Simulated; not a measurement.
## Property card for GeSe

Computed with DFT PBE, scalar-relativistic, plane waves, PAW.

Cutoff 420 eV; k points 16×16×16 on the computed 2-atom cell (Γ-centred); Gaussian smearing, width 0.10 eV; no spin polarisation.

The structure is relaxed at this level of theory with its symmetry kept, and needn't be the ground state of this composition.

Space group Pm-3m (No. 221). a = 3.473 Å, b = 3.473 Å, c = 3.473 Å, α = 90.00°, β = 90.00°, γ = 90.00°
| atom | site | symmetry | x | y | z |
| --- | --- | --- | --- | --- | --- |
| Ge | 1a | m-3m | 0.0000 | 0.0000 | 0.0000 |
| Se | 1b | m-3m | 0.5000 | 0.5000 | 0.5000 |

```json
{
  "Space group": "Pm-3m (No. 221)",
  "Volume per atom": "20.94 Å³",
  "Formation energy from the elements' standard states (uncorrected)": "+0.144 eV/atom",
  "Kohn–Sham band gap": "none (metal)",
  "Density of states at the Fermi level": "1.1 states/eV per cell",
  "Orbital (Löwdin) character within 0.5 eV of the Fermi level": "Se 4p 64 %, Ge 4p 26 %, Ge 4s 8 %",
  "Bader charge by site (e)": "Ge (1 in the cell) 0.61, Se (1 in the cell) -0.61"
}
```

Another cell of GeSe relaxed alike, in P4/nmm, lies 167 meV/atom lower, so this cell isn't the stable form at this level.

The cell was found from a structure generator's guess, not taken from experiment. Löwdin shares on free-atom orbitals overweight diffuse shells.

Wall times, where recorded: PBE single point (2 atoms), 43 s; PBE cell relaxation (2 runs, 2 to 4 atoms), 47 s to 3.3 min each. They ran on one thread of Arm Neoverse N1. Launch command: `dft run input.yaml --threads 1 --pin off --max-ram 2560MiB --backend cpu --events-out ev --progress --plain --runs-dir out`. The times give a sense of scale, and aren't a controlled comparison. The hosts were shared, and the program was a development build.
